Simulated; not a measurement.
K3YV2O8 — ¹⁷O NMR of the central transition

Cell: a measured structure from the Crystallography Open Database (COD), its atoms then relaxed with PBE in this cell.

Space group P-3m1 (No. 164); a = 5.8889, c = 7.6295 Å, γ = 120.00°.

| site | Wyckoff | site symmetry | x | y | z |
| --- | --- | --- | --- | --- | --- |
| K1 | 2d | 3m. | 0.6667 | 0.3333 | 0.3127 |
| K3 | 1a | -3m. | 0.0000 | 0.0000 | 0.0000 |
| Y | 1b | -3m. | 0.0000 | 0.0000 | 0.5000 |
| V | 2d | 3m. | 0.6667 | 0.3333 | 0.7608 |
| O7 | 2d | 3m. | 0.6667 | 0.3333 | 0.9779 |
| O9 | 6i | .m. | 0.3474 | 0.1737 | 0.6797 |

One atom of each set is listed.

All values are calculated (DFT, r2SCAN, plane waves and PAW, scalar-relativistic, 500 eV cutoff, Γ-centred 5×5×3 k-points, Fermi–Dirac smearing 0.02 eV), not measured.

¹⁷O has I = 5/2 and Q = -25.58 mb (Pyykkö 2018); at 23.5 T its Larmor frequency is ν₀ = 135.7 MHz. Only the quadrupole interaction is simulated: positions count from each site's isotropic chemical shift, and J coupling is left out, as are shift anisotropy and dipolar coupling, which fast spinning averages.

(1) What does the ¹⁷O spectrum (fast magic-angle spinning) show for each site?

## Answers

(1) 

```json
{"site": "O7", "first shell": "1 V at 1.66 Å; also 1 K at 2.55 Å", "C_Q (MHz)": "-0.268", "η": "0.00", "P_Q (MHz)": "0.268", "δ_QIS (ppm)": "-0.0235", "breadth (kHz)": "0.00682"}
{"site": "O9", "first shell": "1 V at 1.74 Å, 1 Y at 2.24 Å, angle 163°; also 4 K at 2.95–3.24 Å", "C_Q (MHz)": "1.16", "η": "0.89", "P_Q (MHz)": "1.30", "δ_QIS (ppm)": "-0.553", "breadth (kHz)": "0.168"}
```

δ_QIS = −(ν_Q²/30ν₀²)[I(I+1) − 3/4](1 + η²/3) × 10⁶ ppm with ν_Q = 3|C_Q|/[2I(2I−1)]; it falls as 1/B₀² in ppm, and the breadth as 1/B₀ in kHz.

An axis of threefold or higher order runs through O7, so V_zz lies along it and η is zero.

The largest force is 0.5 eV/Å, so the atoms aren't at the calculated equilibrium and relaxing them would move these values. Without spin–orbit coupling (the program notes it for Y) the gradients can shift by some per cent, and by up to a factor of two, as the program warns.

The run took 21 s of wall time (21 s of CPU time) and 1.1 GiB at its peak, on 1 thread of Intel Xeon 6975P-C (Granite Rapids) (x86_64; 44 cores open to the job, memory cap 2.5 GiB, no GPU), a shared host with a load of 0.5 a core.
